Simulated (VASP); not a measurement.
# PbSe in VASP: work function with PBEsol

Aim: the work function of PbSe with PBEsol.

Everything below comes from runs of VASP 6.6.1. Logs are shortened: lines on timing, memory, paths and dates and some standing lists are left out, and cuts for length are marked.

### Step 1. The slab as given

The cell holds a slab with vacuum, 12 atoms: a = 4.316 Å, b = 4.316 Å, c = 29.261 Å, α = 90.00°, β = 90.00°, γ = 90.00°.

The cell was built by a generator and needn't be a form met in nature.

### Step 2. Work function, PBEsol

INCAR

```
SYSTEM = PbSe
PREC = Accurate
ENCUT = 520
EDIFF = 1E-6
ISMEAR = 0
SIGMA = 0.03
LREAL = .False.
LASPH = .True.
NELM = 80
ALGO = Fast
ISIF = 2
LWAVE = .False.
LCHARG = .True.
LDIPOL = .True.
IDIPOL = 3
DIPOL = 0.5 0.5 0.500
GGA = PS
LVHAR = .True.
LVACPOTAV = .True.
KPAR = 4
```

KPOINTS

```
Automatic mesh
0
Gamma
  6 6 1
  0 0 0
```

POSCAR

```
PbSe                                    
1.0
    4.3164626300      0.0000000000      0.0000000000
    0.0000000000      4.3164626300      0.0000000000
    0.0000000000      0.0000000000     29.2610000000
  Pb              Se            
     6     6
Direct
     0.0000000000000000    1.0000000000000000    0.2434207804480123
     0.5000000000000000    0.5000000000000000    0.3399554435786020
     1.0000000000000000    0.0000000000000000    0.4497521023222419
     0.5000000000000000    0.5000000000000000    0.5502478976777578
     0.0000000000000000    0.0000000000000000    0.6600445564213983
     0.5000000000000000    0.5000000000000000    0.7565792195519876
     0.5000000000000000    0.5000000000000000    0.2407830606497723
     1.0000000000000000    1.0000000000000000    0.3414199669019926
     0.5000000000000000    0.5000000000000000    0.4488472516862779
     1.0000000000000000    0.0000000000000000    0.5511527483137220
     0.5000000000000000    0.5000000000000000    0.6585800330980073
     1.0000000000000000    1.0000000000000000    0.7592169393502278
```

Potentials or basis: VASP PAW PBE potentials, release 64 (Pb_d, Se).

On the command line:

```
> cat potpaw_PBE.64/Pb_d/POTCAR potpaw_PBE.64/Se/POTCAR > POTCAR
> mpirun -np 4 vasp_std > vasp.out
```

OUTCAR:

```text
SYSTEM = PbSe
   PREC = Accurate
   ENCUT = 520
   EDIFF = 1E-6
   ISMEAR = 0
   LREAL = .False.
   LASPH = .True.
   NELM = 80
   ISIF = 2
   GGA = PS

 ion  position               nearest neighbor table
   1  0.000  0.000  0.243-   8 2.87   7 3.05   7 3.05   7 3.05   7 3.05
   2  0.500  0.500  0.340-   7 2.90   8 3.05   8 3.05   8 3.05   8 3.05   9 3.19
   3  0.000  0.000  0.450-  10 2.97   9 3.05   9 3.05   9 3.05   9 3.05   8 3.17
   4  0.500  0.500  0.550-   9 2.97  10 3.05  10 3.05  10 3.05  10 3.05  11 3.17
   5  0.000  0.000  0.660-  12 2.90  11 3.05  11 3.05  11 3.05  11 3.05  10 3.19
   6  0.500  0.500  0.757-  11 2.87  12 3.05  12 3.05  12 3.05  12 3.05
   7  0.500  0.500  0.241-   2 2.90   1 3.05   1 3.05   1 3.05   1 3.05
   8  0.000  0.000  0.341-   1 2.87   2 3.05   2 3.05   2 3.05   2 3.05   3 3.17
   9  0.500  0.500  0.449-   4 2.97   3 3.05   3 3.05   3 3.05   3 3.05   2 3.19
  10  0.000  0.000  0.551-   3 2.97   4 3.05   4 3.05   4 3.05   4 3.05   5 3.19
  11  0.500  0.500  0.659-   6 2.87   5 3.05   5 3.05   5 3.05   5 3.05   4 3.17
  12  0.000  0.000  0.759-   5 2.90   6 3.05   6 3.05   6 3.05   6 3.05

  LATTYP: Found a simple tetragonal cell.
 ALAT       =     4.3164626300
 C/A-ratio  =     6.7789304595

  Lattice vectors:

 A1 = (   4.3164626300,   0.0000000000,   0.0000000000)
 A2 = (   0.0000000000,   4.3164626300,   0.0000000000)
 A3 = (   0.0000000000,   0.0000000000,  29.2610000000)

Analysis of symmetry for initial positions (statically):
=====================================================================
 Subroutine PRICEL returns:
 Original cell was already a primitive cell.

 Routine SETGRP: Setting up the symmetry group for a
 simple tetragonal supercell.

 Subroutine GETGRP returns: Found 16 space group operations
 (whereof  8 operations were pure point group operations)
 out of a pool of 16 trial point group operations.

The static configuration has the point symmetry C_4v.
 The point group associated with its full space group is D_4h.

Analysis of symmetry for dynamics (positions and initial velocities):
=====================================================================
 Subroutine PRICEL returns:
 Original cell was already a primitive cell.

 Routine SETGRP: Setting up the symmetry group for a
 simple tetragonal supercell.

 Subroutine GETGRP returns: Found 16 space group operations
 (whereof  8 operations were pure point group operations)
 out of a pool of 16 trial point group operations.

The dynamic configuration has the point symmetry C_4v.
 The point group associated with its full space group is D_4h.

 Subroutine INISYM returns: Found 16 space group operations
 (whereof  8 operations are pure point group operations),
 and found     1 'primitive' translations

----------------------------------------------------------------------------------------

                                     Primitive cell

  volume of cell :     545.1866

  direct lattice vectors                    reciprocal lattice vectors
     4.316462630  0.000000000  0.000000000     0.231671182  0.000000000  0.000000000
     0.000000000  4.316462630  0.000000000     0.000000000  0.231671182  0.000000000
     0.000000000  0.000000000 29.261000000     0.000000000  0.000000000  0.034175182

  length of vectors
     4.316462630  4.316462630 29.261000000     0.231671182  0.231671182  0.034175182

  position of ions in fractional coordinates (direct lattice)
     0.000000000  0.000000000  0.243420780
     0.500000000  0.500000000  0.339955444
     0.000000000  0.000000000  0.449752102
     0.500000000  0.500000000  0.550247898
     0.000000000  0.000000000  0.660044556
     0.500000000  0.500000000  0.756579220
     0.500000000  0.500000000  0.240783061
     0.000000000  0.000000000  0.341419967
     0.500000000  0.500000000  0.448847252
     0.000000000  0.000000000  0.551152748
     0.500000000  0.500000000  0.658580033
     0.000000000  0.000000000  0.759216939

  ion indices of the primitive-cell ions
   primitive index   ion index
                 1           1
                 2           2
                 3           3
                 4           4
                 5           5
                 6           6
                 7           7
                 8           8
                 9           9
                10          10
                11          11
                12          12

----------------------------------------------------------------------------------------

 KPOINTS: Automatic mesh

Automatic generation of k-mesh.
 Grid dimensions read from file:
 generate k-points for:    6    6    1

 Generating k-lattice:

  Cartesian coordinates                     Fractional coordinates (reciprocal lattice)
     0.038611864  0.000000000  0.000000000     0.166666667  0.000000000  0.000000000
     0.000000000  0.038611864  0.000000000     0.000000000  0.166666667  0.000000000
     0.000000000  0.000000000  0.034175182     0.000000000  0.000000000  1.000000000

  Length of vectors
     0.038611864  0.038611864  0.034175182

  Shift w.r.t. Gamma in fractional coordinates (k-lattice)
     0.000000000  0.000000000  0.000000000

 Subroutine IBZKPT returns following result:
 ===========================================

 Found     10 irreducible k-points:

 Following reciprocal coordinates:
            Coordinates               Weight
  0.000000  0.000000  0.000000      1.000000
  0.166667  0.000000  0.000000      4.000000
  0.333333  0.000000  0.000000      4.000000
  0.500000  0.000000  0.000000      2.000000
  0.166667  0.166667  0.000000      4.000000
  0.333333  0.166667  0.000000      8.000000
  0.500000  0.166667  0.000000      4.000000
  0.333333  0.333333  0.000000      4.000000
  0.500000  0.333333  0.000000      4.000000
  0.500000  0.500000  0.000000      1.000000
   k-points           NKPTS =     10   k-points in BZ     NKDIM =     10   number of bands    NBANDS=     72
   number of dos      NEDOS =    301   number of ions     NIONS =     12
   total plane-waves  NPLWV = 229376
   dimension x,y,z NGX =    32 NGY =   32 NGZ =  224
   dimension x,y,z NGXF=    64 NGYF=   64 NGZF=  448
   ions per type =               6   6
   NGX,Y,Z   is equivalent  to a cutoff of  12.32, 12.32, 12.73 a.u.
   NGXF,Y,Z  is equivalent  to a cutoff of  24.65, 24.65, 25.45 a.u.
 SYSTEM =  PbSe
   PREC   = accura    normal or accurate (medium, high low for compatibility)
   ISTART =      0    job   : 0-new  1-cont  2-samecut
   ICHARG =      2    charge: 1-file 2-atom 10-const
   ISPIN  =      1    spin polarized calculation?
   LNONCOLLINEAR =      F non collinear calculations
   LSORBIT =      F    spin-orbit coupling
   LASPH  =      T    aspherical Exc in radial PAW
   ENCUT  =  520.0 eV  38.22 Ry    6.18 a.u.   8.03  8.03 54.41*2*pi/ulx,y,z
   NELM   =     80;   NELMIN=  2; NELMDL= -5     # of ELM steps
   EDIFF  = 0.1E-05   stopping-criterion for ELM
   LREAL  =      F    real-space projection
   EDIFFG = 0.1E-04   stopping-criterion for IOM
   NSW    =      0    number of steps for IOM
   IBRION =     -1    ionic relax: 0-MD 1-quasi-New 2-CG
   NFREE  =      0    steps in history (QN), initial steepest desc. (CG)
   ISIF   =      2    stress and relaxation
   ISYM   =      2    0-nonsym 1-usesym 2-fastsym
   POTIM  = 0.5000    time-step for ionic-motion
   TEBEG  =    0.0;   TEEND  =   0.0 temperature during run
   PSTRESS=    0.0 pullay stress
   NELECT =     120.0000    total number of electrons
   NUPDOWN=      -1.0000    fix difference up-down
   EMIN   =  10.00;   EMAX   =-10.00  energy-range for DOS
   EFERMI =   0.00;   METHOD = LEGACY
   ISMEAR =     0;   SIGMA  =   0.03  broadening in eV -4-tet -1-fermi 0-gaus
   EFERMI_NEDOS =   21; number of points for ismear=-14 and -15
   IALGO  =     68    algorithm
   IMIX   =      4    mixing-type and parameters
     AMIX     =   0.40;   BMIX     =  1.00
     AMIX_MAG =   1.60;   BMIX_MAG =  1.00
  volume/ion in A,a.u.               =      45.43       306.59
  Fermi-wavevector in a.u.,A,eV,Ry     =   0.988447  1.867895 13.293275  0.977028
  Thomas-Fermi vector in A             =   2.119975
   LORBIT       =      0    0 simple, 1 ext, 2 COOP (PROOUT), +10 PAW based schemes
   GGA     = PS    functional components
   LHFCALC =     F    Hartree Fock is set to
   AEXX    =    0.0000 exact exchange contribution
   IVDW    =     0    specifies the selected vdW correction
   LEPSILON=     F    determine dielectric tensor
   LRPA    =     F    only Hartree local field effects (RPA)
 non-spin polarized calculation
 RMM-DIIS sequential band-by-band and
 Gauss-broadening in eV      SIGMA  =   0.03
  energy-cutoff  :      520.00
  volume of cell :      545.19
 maximum number of plane-waves:     14784
   NGX = 17   NGY = 17   NGZ =109

 dipolmoment           0.000000      0.000000      0.000000 electrons x Angstroem

 number of electron     120.0000037 magnetization

 dipolmoment           0.000000      0.000000     -0.000000 electrons x Angstroem

 Free energy of the ion-electron system (eV)
  ---------------------------------------------------
  ext. energy  EPLUGINS =         0.00000000
  ---------------------------------------------------
  free energy    TOTEN  =       -52.93900959 eV

  energy without entropy =      -52.93900959  energy(sigma->0) =      -52.93900959

 E-fermi :   1.3961     XC(G=0):  -6.4670

 val. band max:        1.2441781302   @ k =   0.5000   0.0000   0.0000
 cond. band min:       2.0603501183   @ k =   0.5000   0.0000   0.0000
 fundamental gap:      0.8161719882
 Fermi energy:         1.3961161017

 k-point     1 :       0.0000    0.0000    0.0000
  band No.  band energies     occupation
      1     -15.3909      2.00000
      2     -15.3778      2.00000
      3     -15.3625      2.00000
      4     -15.2888      2.00000
      5     -15.2789      2.00000
      6     -15.2664      2.00000
[... 64 lines left out ...]
     71       6.1455      0.00000
     72       6.4244      0.00000

 k-point     2 :       0.1667    0.0000    0.0000
  band No.  band energies     occupation
      1     -15.3760      2.00000
      2     -15.3656      2.00000
      3     -15.3509      2.00000
      4     -15.2861      2.00000
      5     -15.2720      2.00000
      6     -15.2657      2.00000
[... 64 lines left out ...]
     71       5.3073      0.00000
     72       5.3309      0.00000

 k-point     3 :       0.3333    0.0000    0.0000
  band No.  band energies     occupation
      1     -15.3456      2.00000
      2     -15.3417      2.00000
      3     -15.3260      2.00000
      4     -15.2877      2.00000
      5     -15.2783      2.00000
      6     -15.2748      2.00000
[... 514 lines left out ...]
     71       6.1984      0.00000
     72       6.3228      0.00000

 k-point    10 :       0.5000    0.5000    0.0000
  band No.  band energies     occupation
      1     -15.3841      2.00000
      2     -15.3841      2.00000
      3     -15.3573      2.00000
      4     -15.3573      2.00000
      5     -15.3413      2.00000
      6     -15.3413      2.00000
[... 64 lines left out ...]
     71       6.3968      0.00000
     72       6.6743      0.00000

------------------------ aborting loop because EDIFF is reached ----------------------------------------

  FORCE on cell =-STRESS in cart. coord.  units (eV):
  Direction    XX          YY          ZZ          XY          YZ          ZX
  --------------------------------------------------------------------------------------
  -------------------------------------------------------------------------------------
  Total       -0.4563095     -0.4563095     -0.2298554      0.0000000      0.0000000      0.0000000
  in kB       -1.3409882     -1.3409882     -0.6754918      0.0000000      0.0000000      0.0000000
  external PRESSURE =      -1.1191561 kB  Pullay stress =       0.0000000 kB

 VOLUME and BASIS-vectors are now :
 -----------------------------------------------------------------------------
  energy-cutoff  :      520.00
  volume of cell :      545.19
      direct lattice vectors                 reciprocal lattice vectors
     4.316462630  0.000000000  0.000000000     0.231671182  0.000000000  0.000000000
     0.000000000  4.316462630  0.000000000     0.000000000  0.231671182  0.000000000
     0.000000000  0.000000000 29.261000000     0.000000000  0.000000000  0.034175182

 POSITION                                       TOTAL-FORCE (eV/Angst)
 -----------------------------------------------------------------------------------
      0.00000      0.00000      7.12274        -0.000000     -0.000000      0.003697
      2.15823      2.15823      9.94744         0.000000     -0.000000      0.006386
      0.00000      0.00000     13.16020         0.000000      0.000000     -0.002994
      2.15823      2.15823     16.10080         0.000000     -0.000000      0.002994
      0.00000      0.00000     19.31356         0.000000      0.000000     -0.006386
      2.15823      2.15823     22.13826         0.000000      0.000000     -0.003697
      2.15823      2.15823      7.04555         0.000000      0.000000      0.000246
      0.00000      0.00000      9.99029        -0.000000      0.000000      0.002208
      2.15823      2.15823     13.13372         0.000000      0.000000      0.001279
      0.00000      0.00000     16.12728         0.000000      0.000000     -0.001279
      2.15823      2.15823     19.27071         0.000000      0.000000     -0.002208
      0.00000      0.00000     22.21545         0.000000      0.000000     -0.000246
 -----------------------------------------------------------------------------------
    total drift:                                0.000000     -0.000000     -0.000000

  FREE ENERGIE OF THE ION-ELECTRON SYSTEM (eV)
  ---------------------------------------------------
  free  energy   TOTEN  =       -52.9390095874 eV

  energy  without entropy=      -52.9390095874  energy(sigma->0) =      -52.93900959

 vacuum level on the upper side and lower side of the slab         5.803         5.803
```

Wall time 3.7 min (4 MPI ranks of Intel Xeon Platinum 8488C (Sapphire Rapids), shared host); peak memory 0.67 GiB.

Results:

```
Free energy                            : -52.9390 eV
Largest force                          : 0.006 eV/Å
Band gap on the k mesh                 : 0.82 eV, direct
Ionisation potential of the upper face : 4.56 eV
```

Forces on the atoms (eV/Å):
```
Pb   0.000  0.000  0.004
Pb   0.000  0.000  0.006
Pb   0.000  0.000 -0.003
Pb   0.000  0.000  0.003
Pb   0.000  0.000 -0.006
Pb   0.000  0.000 -0.004
Se   0.000  0.000  0.000
Se   0.000  0.000  0.002
Se   0.000  0.000  0.001
Se   0.000  0.000 -0.001
Se   0.000  0.000 -0.002
Se   0.000  0.000  0.000
```

Caveat: the PAW data sets were made with another functional, which shifts forces and pressure a little; spin-orbit coupling is left out, which as a rule narrows the gap of such compounds by several tenths of an eV.
